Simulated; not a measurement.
# The puckered SnTe monolayer under a gate

Aim: charge, voltage and capacitance of the puckered SnTe monolayer in a field-effect set-up.

Program: an electronic-structure code. Level of theory: plane-wave DFT, PBE-D3(BJ), built-in PAW. Results are calculated unless marked as measured.

## 1. The starting structure

The cell holds 4 atoms: 2 Sn and 2 Te. Cell: a = 4.570 Å, b = 4.550 Å, c = 36.981 Å, α = 90.0°, β = 90.0°, γ = 90.0°. Vacuum lies along c.

## 2. Relaxing the slab

The starting cell is a guess, so the in-plane lattice and the atoms are relaxed first, with the slab cut off from its images along the normal.

Input file input.yaml:

```yaml
crystal:
  lattice:
    - [4.57, 0.0, 0.0]
    - [0.0, 4.55, 0.0]
    - [0.0, 0.0, 36.9807999994]
  atoms:
    - { symbol: Sn, position: [0.06, 0.0, 0.4596980055] }
    - { symbol: Te, position: [0.44, 0.5, 0.4624021114] }
    - { symbol: Te, position: [0.94, 0.0, 0.5375978886] }
    - { symbol: Sn, position: [0.56, 0.5, 0.5403019945] }
  periodic: [true, true, false]
kpoints:
  mp_grid: { grid: [8, 8, 1] }
hamiltonian:
  xc: pbe
  dispersion: d3bj
scf:
  occupations: { method: fermi_dirac, width: 0.05 }
  convergence: { dr2_threshold: 1.0e-09 }
relax:
  f_tol: 0.004
  max_steps: 90
  cell: {}
output:
  write_potential: true
  write_density: true
  volumetric_format: npy
```

Started as:

```bash
$ dft run input.yaml --threads 4 --pin off --max-ram 16384MiB --backend cpu --events-out ev --progress --plain --runs-dir out
```

Numbers of over 12 decimals in the logs are rounded to 6 here.

Log:

```text
Warning: relax.cell: scf.convergence.dr2_threshold = 1e-9 eV is looser than the 2.37387077758e-10 eV advised for a relaxation that steers and ends on the stress (1e-10 eV for each atom of the cell: 4, times the square of relax.cell.stress_2d_tol = 0.05 N/m over 13.0 Å (the atoms' height at the walk's start and 5 Å past either face), 3.852e-2 GPa, over a crystal's default 0.05). What an SCF threshold leaves in a stress goes as its square root, and in the free energy as the threshold itself, and one threshold admits the most on a small cell: [figures from the program's tests cut] Set scf.convergence.dr2_threshold to 2.37387077758e-10 eV or tighter. [rest of the remark cut]
Engine: dft, aarch64-unknown-linux-gnu
Pseudopotentials: kind: paw
Pseudopotential: Sn, paw, valence charge 14, recommended cutoff 420 eV (normal), Sn.paw
Pseudopotential: Te, paw, valence charge 16, recommended cutoff 420 eV (normal), Te.paw
Functional definition: PBE
  parameter kappa = 0.804
  parameter beta = 0.066725
  exchange = pbe_x(kappa = kappa, mu = beta*pi^2/3)
  correlation = pbe_c(beta = beta)
Crystal: 4 atoms, lattice volume = 768.960 Å³
Basis set: ecut = 420 eV, 15035 PW (Γ), exchange–correlation on 64×64×500 points (8 copies of the dense FFT grid, shifted against one another)
Bands: 36, of which v1, the nominal top of the filled ones, is band 30 counted from 1 (29 counted from 0)
Symmetry: 4 space group operations
Space group: Pmn21 (ITA 31), of the structure as read, at distance tolerance 9.2e-5 Å
k-points: 25 of 64 (time reversal used)
Non-local potential: Sn, projectors of the file, l = 0: 2, l = 1: 2, l = 2: 2, l = 3: 2
Non-local potential: Te, projectors of the file, l = 0: 2, l = 1: 2, l = 2: 2, l = 3: 2
PAW form: soft (Blöchl's): semilocal exchange-correlation on the pseudo side does not see the compensation charge
PAW one-centre angular grid: Sn, 590 points (default); XC on 64 Gauss nodes
PAW one-centre angular grid: Te, 590 points (default); XC on 64 Gauss nodes
Initial density: superposition of atomic densities (neutral atoms: chi_scale 0, normalization atom), corrected by the library's trained network
Initial wavefunctions: pseudopotential atomic-orbital guess
Functional: x = pbe(κ = 0.804, μ = 0.219515), c = pbe(β = 0.066725)
SCF iter   1: F=—  HF=-26009.974363 eV  |F-HF|=—  |Δ(HF+E_count)|=         —  Δρ=7.43e-4  dr2=7.40e-3  ethr=1.77e-3  ⟨swp⟩=15.1  Hψ=5853  notcnv=0
preconditioner: auto → Resta (q_TF=auto, 1.783 Å⁻¹)  ε∞=1.6  [insulator: Δε(μ)=1.132 eV  Ē_g=7.770 eV  σ=0.050 eV  W_gap=1.00  n_scr=72 (ndim 8)  ℏωp=6.0 eV  f_vac=0.796  D(μ)=0.00/eV (n_scr^D=0)  ε∞_Penn≈1.6  vacuum switching on, ρ_ref=4.4e-3 e/Å³]
SCF iter   2: F=—  HF=-26009.973812 eV  |F-HF|=—  |Δ(HF+E_count)|=   5.51e-4  Δρ=3.71e-4  dr2=1.55e-3  ethr=1.23e-5  ⟨swp⟩=3.4  Hψ=2308  notcnv=0  defer=23
SCF iter   3: F=—  HF=-26009.973906 eV  |F-HF|=—  |Δ(HF+E_count)|=   9.41e-5  Δρ=1.55e-4  dr2=2.51e-4  ethr=2.59e-6  ⟨swp⟩=3.8  Hψ=2026  notcnv=0  defer=23
SCF iter   4: F=—  HF=-26009.974104 eV  |F-HF|=—  |Δ(HF+E_count)|=   1.98e-4  Δρ=5.70e-5  dr2=5.46e-5  ethr=4.18e-7  ⟨swp⟩=3.6  Hψ=2156  notcnv=0  defer=23
SCF iter   5: F=—  HF=-26009.974100 eV  |F-HF|=—  |Δ(HF+E_count)|=   4.28e-6  Δρ=2.37e-5  dr2=8.24e-6  ethr=9.09e-8  ⟨swp⟩=3.4  Hψ=1835  notcnv=0  defer=23
SCF iter   6: F=—  HF=-26009.974100 eV  |F-HF|=—  |Δ(HF+E_count)|=   2.23e-8  Δρ=4.73e-6  dr2=1.78e-7  ethr=1.37e-8  ⟨swp⟩=3.8  Hψ=1944  notcnv=0  defer=23
SCF iter   7: F=—  HF=-26009.974107 eV  |F-HF|=—  |Δ(HF+E_count)|=   6.81e-6  Δρ=1.40e-6  dr2=2.01e-8  ethr=2.97e-10  ⟨swp⟩=3.0  Hψ=1888  notcnv=0  defer=23
SCF iter   8: F=—  HF=-26009.974107 eV  |F-HF|=—  |Δ(HF+E_count)|=   2.29e-8  Δρ=4.43e-7  dr2=1.94e-9  ethr=3.35e-11  ⟨swp⟩=3.2  Hψ=1821  notcnv=0  defer=23
SCF iter   9: F=-26009.974107 eV  HF=-26009.974107 eV  |F-HF|=7.28e-11  |Δ(HF+E_count)|=   1.48e-9  Δρ=1.11e-7  dr2=1.18e-10  ethr=1.67e-12  ⟨swp⟩=12.0  Hψ=6440  notcnv=0
SCF 1 converged in 9 iterations: F = -26009.974107 eV  dr2 = 1.18e-10
  greatest PAW one-centre occupation: 0.998 electrons in one spin orbital (limit 2), on the Te atom at site 1 (counted from 0), in its partial waves of l = 2
relax step   1: F+E_penalty+E_count = -26009.97410690 eV  Δ(F+E_penalty+E_count) = +0.000e0 eV  max|allowed force component| = 9.643e-1 eV/Å  Δτ_max = 0.0000 Å  P = +2.809 N/m  Ω = 768.960 Å³  fix = [c, alpha, beta]  reactions: c +0.000 N/m  (9 SCF iters, accepted)
Crystal: 4 atoms, lattice volume = 780.748 Å³
Basis set: ecut = 420 eV, 15271 PW (Γ), exchange–correlation on 64×64×500 points (8 copies of the dense FFT grid, shifted against one another)
Initial density: handed on by an earlier stage of this run
Initial wavefunctions: those handed on with the density
iter 1 solved again at ethr=2.36e-4 eV; its pass at ethr=3.10e-3 eV (dr2=1.42e-1 eV) is discarded
SCF iter   1: F=—  HF=-26010.258305 eV  |F-HF|=—  |Δ(HF+E_count)|=         —  Δρ=3.30e-3  dr2=1.44e-1  ethr=2.36e-4  ⟨swp⟩=3.1  Hψ=5975  notcnv=0
preconditioner: auto → Resta (q_TF=auto, 1.779 Å⁻¹)  ε∞=1.6  [insulator: Δε(μ)=1.088 eV  Ē_g=7.427 eV  σ=0.050 eV  W_gap=1.00  n_scr=72 (ndim 8)  ℏωp=5.9 eV  f_vac=0.794  D(μ)=0.00/eV (n_scr^D=0)  ε∞_Penn≈1.6  vacuum switching on, ρ_ref=4.0e-3 e/Å³]
SCF iter   2: F=—  HF=-26010.227632 eV  |F-HF|=—  |Δ(HF+E_count)|=   3.07e-2  Δρ=1.51e-3  dr2=1.62e-2  ethr=2.36e-4  ⟨swp⟩=4.6  Hψ=1793  notcnv=0
SCF iter   3: F=—  HF=-26010.227047 eV  |F-HF|=—  |Δ(HF+E_count)|=   5.85e-4  Δρ=6.49e-4  dr2=3.46e-3  ethr=2.70e-5  ⟨swp⟩=3.1  Hψ=1830  notcnv=0
SCF iter   4: F=—  HF=-26010.227511 eV  |F-HF|=—  |Δ(HF+E_count)|=   4.64e-4  Δρ=1.41e-4  dr2=3.19e-4  ethr=5.77e-6  ⟨swp⟩=3.4  Hψ=1533  notcnv=0
SCF iter   5: F=—  HF=-26010.227506 eV  |F-HF|=—  |Δ(HF+E_count)|=   5.33e-6  Δρ=5.17e-5  dr2=4.18e-5  ethr=5.32e-7  ⟨swp⟩=3.4  Hψ=1811  notcnv=0
SCF iter   6: F=—  HF=-26010.227484 eV  |F-HF|=—  |Δ(HF+E_count)|=   2.23e-5  Δρ=1.45e-5  dr2=1.42e-6  ethr=6.97e-8  ⟨swp⟩=3.1  Hψ=1583  notcnv=0
SCF iter   7: F=—  HF=-26010.227492 eV  |F-HF|=—  |Δ(HF+E_count)|=   7.99e-6  Δρ=4.08e-6  dr2=1.31e-7  ethr=2.36e-9  ⟨swp⟩=3.3  Hψ=1885  notcnv=0
SCF iter   8: F=—  HF=-26010.227492 eV  |F-HF|=—  |Δ(HF+E_count)|=   1.51e-7  Δρ=7.73e-7  dr2=4.49e-9  ethr=2.19e-10  ⟨swp⟩=3.0  Hψ=1725  notcnv=0
SCF iter   9: F=-26010.227492 eV  HF=-26010.227492 eV  |F-HF|=7.71e-10  |Δ(HF+E_count)|=   1.10e-8  Δρ=2.32e-7  dr2=3.95e-10  ethr=1.67e-12  ⟨swp⟩=12.7  Hψ=6588  notcnv=0
SCF 2 converged in 9 iterations: F = -26010.227492 eV  dr2 = 3.95e-10
[...]
SCF iter   3: F=—  HF=-26010.280355 eV  |F-HF|=—  |Δ(HF+E_count)|=   3.29e-4  Δρ=3.98e-4  dr2=9.58e-4  ethr=6.93e-6  ⟨swp⟩=3.1  Hψ=1837  notcnv=0
SCF iter   4: F=—  HF=-26010.280508 eV  |F-HF|=—  |Δ(HF+E_count)|=   1.53e-4  Δρ=7.11e-5  dr2=1.30e-4  ethr=1.60e-6  ⟨swp⟩=3.6  Hψ=1786  notcnv=0
SCF iter   5: F=—  HF=-26010.280483 eV  |F-HF|=—  |Δ(HF+E_count)|=   2.49e-5  Δρ=2.00e-5  dr2=3.74e-6  ethr=2.17e-7  ⟨swp⟩=3.7  Hψ=1919  notcnv=0
SCF iter   6: F=—  HF=-26010.280511 eV  |F-HF|=—  |Δ(HF+E_count)|=   2.71e-5  Δρ=6.47e-6  dr2=2.34e-7  ethr=6.23e-9  ⟨swp⟩=2.8  Hψ=1669  notcnv=0
SCF iter   7: F=—  HF=-26010.280511 eV  |F-HF|=—  |Δ(HF+E_count)|=   3.05e-7  Δρ=1.29e-6  dr2=1.12e-8  ethr=3.91e-10  ⟨swp⟩=2.9  Hψ=1787  notcnv=0
SCF iter   8: F=-26010.280511 eV  HF=-26010.280511 eV  |F-HF|=9.46e-10  |Δ(HF+E_count)|=   1.16e-8  Δρ=2.40e-7  dr2=3.28e-10  ethr=1.67e-12  ⟨swp⟩=13.1  Hψ=6973  notcnv=0
SCF 3 converged in 8 iterations: F = -26010.280511 eV  dr2 = 3.28e-10
relax step   3: F+E_penalty+E_count = -26010.28051085 eV  Δ(F+E_penalty+E_count) = -5.302e-2 eV  max|allowed force component| = 4.780e-2 eV/Å  Δτ_max = 0.1697 Å  P = +0.076 N/m  Ω = 784.048 Å³  energy of the carried Pulay correction = -4.565e-4 eV  fix = [c, alpha, beta]  reactions: c +0.000 N/m  (8 SCF iters, accepted)
[...]
relax step   4: F+E_penalty+E_count = -26010.28171392 eV  Δ(F+E_penalty+E_count) = -1.203e-3 eV  max|allowed force component| = 2.280e-2 eV/Å  Δτ_max = 0.0105 Å  P = -0.004 N/m  Ω = 785.002 Å³  energy of the carried Pulay correction = -4.850e-4 eV  fix = [c, alpha, beta]  reactions: c +0.000 N/m  (7 SCF iters, accepted)
[...]
relax step   5: F+E_penalty+E_count = -26010.28232769 eV  Δ(F+E_penalty+E_count) = -6.138e-4 eV  max|allowed force component| = 1.345e-2 eV/Å  Δτ_max = 0.0209 Å  P = +0.018 N/m  Ω = 785.922 Å³  energy of the carried Pulay correction = -5.125e-4 eV  fix = [c, alpha, beta]  reactions: c +0.000 N/m  (8 SCF iters, accepted)
[...]
relax step   6: F+E_penalty+E_count = -26010.28248275 eV  Δ(F+E_penalty+E_count) = -1.551e-4 eV  max|allowed force component| = 1.419e-3 eV/Å  Δτ_max = 0.0063 Å  P = -0.004 N/m  Ω = 786.062 Å³  energy of the carried Pulay correction = -5.167e-4 eV  fix = [c, alpha, beta]  reactions: c -0.000 N/m  (7 SCF iters, accepted)
Initial wavefunctions: pseudopotential atomic-orbital guess (no wavefunctions were taken with the density)
iter 1 solved again at ethr=1.64e-6 eV; its pass at ethr=3.10e-3 eV (dr2=9.85e-4 eV) is discarded
SCF iter   1: F=—  HF=-26010.279858 eV  |F-HF|=—  |Δ(HF+E_count)|=         —  Δρ=6.64e-5  dr2=8.28e-7  ethr=1.64e-6  ⟨swp⟩=5.8  Hψ=8701  notcnv=0  defer=1
eigensolver tolerance schedule: the retry pair's looser diagonalisation over-reported the residual by 1187.50 of it (diagonalisation noise at 1.69 of the residual, at the tolerance the schedule requests for it); recorded, not acted on — ethr = c·dr2/N_el stays at c = 1.0e-1
preconditioner: auto → Resta (q_TF=auto, 1.777 Å⁻¹)  ε∞=1.6  [insulator: Δε(μ)=0.961 eV  Ē_g=7.445 eV  σ=0.050 eV  W_gap=1.00  n_scr=72 (ndim 8)  ℏωp=5.9 eV  f_vac=0.797  D(μ)=0.00/eV (n_scr^D=0)  ε∞_Penn≈1.6  vacuum switching on, ρ_ref=4.0e-3 e/Å³]
SCF iter   2: F=—  HF=-26010.281862 eV  |F-HF|=—  |Δ(HF+E_count)|=   2.00e-3  Δρ=3.32e-5  dr2=2.09e-7  ethr=1.38e-9  ⟨swp⟩=4.1  Hψ=2050  notcnv=0
SCF iter   3: F=—  HF=-26010.282913 eV  |F-HF|=—  |Δ(HF+E_count)|=   1.05e-3  Δρ=3.28e-6  dr2=2.20e-8  ethr=3.48e-10  ⟨swp⟩=4.0  Hψ=1506  notcnv=0
SCF iter   4: F=—  HF=-26010.282945 eV  |F-HF|=—  |Δ(HF+E_count)|=   3.20e-5  Δρ=7.01e-7  dr2=1.91e-9  ethr=3.66e-11  ⟨swp⟩=4.2  Hψ=2188  notcnv=0
iter 5 met the thresholds in force, and the SCF goes on: an eigenvalue changes by 2.56 meV, over its tolerance of 1.11 meV (output.eigenvalues, Limitations)
SCF iter   5: F=-26010.282949 eV  HF=-26010.282948 eV  |F-HF|=3.87e-7  |Δ(HF+E_count)|=   2.94e-6  Δρ=1.83e-7  dr2=4.34e-10  ethr=1.67e-12  ⟨swp⟩=19.0  Hψ=7208  notcnv=0
SCF iter   6: F=-26010.282949 eV  HF=-26010.282949 eV  |F-HF|=3.76e-8  |Δ(HF+E_count)|=   3.49e-7  Δρ=4.42e-8  dr2=2.39e-11  ethr=1.00e-12  ⟨swp⟩=8.2  Hψ=5243  notcnv=0
SCF 7 converged in 6 iterations: F = -26010.282949 eV  dr2 = 2.39e-11
relax step   7: F+E_penalty+E_count = -26010.28294871 eV  Δ(F+E_penalty+E_count) = -4.660e-4 eV  max|allowed force component| = 1.455e-3 eV/Å  Δτ_max = 0.0000 Å  P = -0.007 N/m  Ω = 786.062 Å³  fix = [c, alpha, beta]  reactions: c -0.000 N/m  stress off target by 1.43e-2 N/m on what of the cell is left free  SCF on the basis re-selected at this cell (its energy is not comparable with the rows above)  (6 SCF iters)
basis re-selected at this cell: Δ(F+E_penalty+E_count) = -4.660e-4 eV, ΔP = -0.002 N/m vs the last step (what re-selecting the basis moved, of the pressure what is left beyond the Pulay correction that the steps carried, after the strain that the cell walked since its last selection, with what the two solves' SCF thresholds leave and, on support functions, any second-order correction that the steps lacked; it is no m [...]
SCF converged after 6 iterations
an eigenvalue changed by more than its tolerance at an iteration that met the thresholds in force, so the SCF went on 1 time: the last check found none over its tolerance
Free energy (F): -26010.282949 eV
Harris-Foulkes:  -26010.282949 eV  (|F-HF|=3.76e-8)
Internal energy: -26010.282942 eV  (E = F + TS)
E sigma→0 (E₀):  -26010.282945 eV
Entropy (-TS):   -0.000007 eV (-0.002 meV/atom)
Fermi energy:    -3.800592 eV
--- Per-component energies (eV) ---
  E_band       = -1508.768719
  E_kinetic    = 729.506234
  E_local      = -118947.984944  (includes V_loc(G=0)·N_el)
  E_nonlocal   = -686.077744
  E_hartree    = 59627.940360
  E_xc         = -1013.441296
  E_vxc        = -399.060939  (∫ρ·V_xc dr)
  E_paw        = -17591.428869  (= ΣΔE_a)
  E_vpaw       = -1461.031886  (= ΣTr[D̂ρ^β])
  E_aug_tail   = -0.000371  (compensation charges beyond the density's cutoff)
  E_ewald      = 51872.253355
  E_disp       = -1.049668  (pairwise vdW)
  E_smearing   = -0.000007  (= −TS)
  E_closure    = -0.000000  (closes the sum)
  Σ components = -26010.282949   (vs F -26010.282949, Δ=0.00e0)
--- Forces (eV/Å), atoms counted from 1 ---
  atom   1  Sn     0.00145546     0.00000000     0.00007915
  atom   2  Te    -0.00145547    -0.00000000    -0.00038810
  atom   3  Te    -0.00145547    -0.00000000     0.00038810
  atom   4  Sn     0.00145546     0.00000000    -0.00007915
  max |Σ_I F_I| component: 2.67e-8 eV/Å
--- 2D stress c σ (N/m, compression-positive) ---
       -0.014265      -0.000000      -0.000000
       -0.000000       0.000806      -0.000000
       -0.000000      -0.000000      -0.000000
  P = ½ c Tr σ = -0.0067 N/m
--- Band table (eV; the first three rows and the last of 25) ---
  k-point 0: bands = [... 26 lower, -7.0473, -5.9623, -5.9383, -5.0996, -2.8575, -1.5312, -0.9978, -0.7079, ... 2 higher]
  k-point 1: bands = [... 26 lower, -6.8534, -5.9434, -5.5882, -5.1387, -2.8775, -1.4478, -1.2688, -1.2281, ... 2 higher]
  k-point 2: bands = [... 26 lower, -6.4654, -5.7420, -5.2822, -5.0000, -2.8427, -2.4419, -2.2184, -1.4447, ... 2 higher]
  k-point 24: bands = [... 26 lower, -7.4391, -7.4391, -5.9931, -5.9931, -1.5766, -1.5766, -0.4055, -0.4055, ... 2 higher]
  the weakly bound empty levels are not read free of the cell's end (no_gap_told)
--- Relaxed structure (6 steps of the walk, 6 accepted, 1 SCFs on fresh bases) ---
  F+E_penalty+E_count = -26010.28294871 eV   max|allowed force component| = 1.455e-3 eV/Å   (the final SCF, on the basis selected at the relaxed cell)
  cell:  # Å, volume = 786.0621 Å³
    - [4.672972, 0, 0]
    - [0, 4.548701, 0]
    - [0, 0, 36.9807999994]
  atoms:
    - { symbol: Sn, position: [0.025621, 0, 0.463023] }
    - { symbol: Te, position: [0.474379, 0.5, 0.458110] }
    - { symbol: Te, position: [0.974379, 0, 0.541890] }
    - { symbol: Sn, position: [0.525621, 0.5, 0.536977] }
```

Elapsed: 2.2 min, on 4 threads of Arm Neoverse V1, shared host; peak memory 1.3 GiB; 8.6 min of CPU time.

Relaxation path:

```
step  energy less that of the first step (eV)  largest force component (eV/Å)  volume (Å³)
   1                                   0.0000                          0.9643       768.96
   2                                  -0.2534                          0.3999       780.75
   3                                  -0.3064                          0.0478       784.05
   4                                  -0.3076                          0.0228       785.00
   5                                  -0.3082                          0.0135       785.92
   6                                  -0.3084                          0.0014       786.06
  7*                                  -0.3088                          0.0015       786.06
```

Relaxation steps marked * repeat the geometry before them on a plane-wave basis chosen anew for their cell, so energy and pressure can jump there.

The run keeps the 4 symmetry operations that it works with, so distortions that break them were not tested.

```csv
cell as run,before,after,change
a (Å),4.570,4.673,+2.3 %
b (Å),4.550,4.549,-0.0 %
```

The atoms that moved most (Å, along periodic axes as changes of fractional coordinates times the final cell, across vacuum about the mean position):

```csv
atom,dx,dy,dz,length
Te2,0.161,0.000,-0.159,0.226
Te3,0.161,0.000,0.159,0.226
Sn1,-0.161,0.000,0.123,0.202
Sn4,-0.161,0.000,-0.123,0.202
```

The relaxed structure:

```xyz
4
Lattice="4.6730 0.0000 0.0000 0.0000 4.5487 0.0000 0.0000 0.0000 36.9808" Properties=species:S:1:pos:R:3
Sn    0.1197    0.0000   17.1230
Te    2.2168    2.2744   16.9413
Te    4.5532    0.0000   20.0395
Sn    2.4562    2.2744   19.8578
```

The lattice constant a goes from 4.570 to 4.673 Å.

(Part 1 of 3 ends here.)

[Logs are printed without paths, hosts, clocks, repeated set-up lines and the standing remarks that a program may print on its own settings, such as how far it seeks lower states.]

[Hosts, paths, dates, database ids (printed as entryN), source tags and the programs' standing remarks are cut or masked in the printed files.]

[Maps of the electrostatic potential energy from the program leave out the sawtooth potential of an applied field or a dipole correction, so their vacuum need not be flat; planar profiles and work functions include it.]
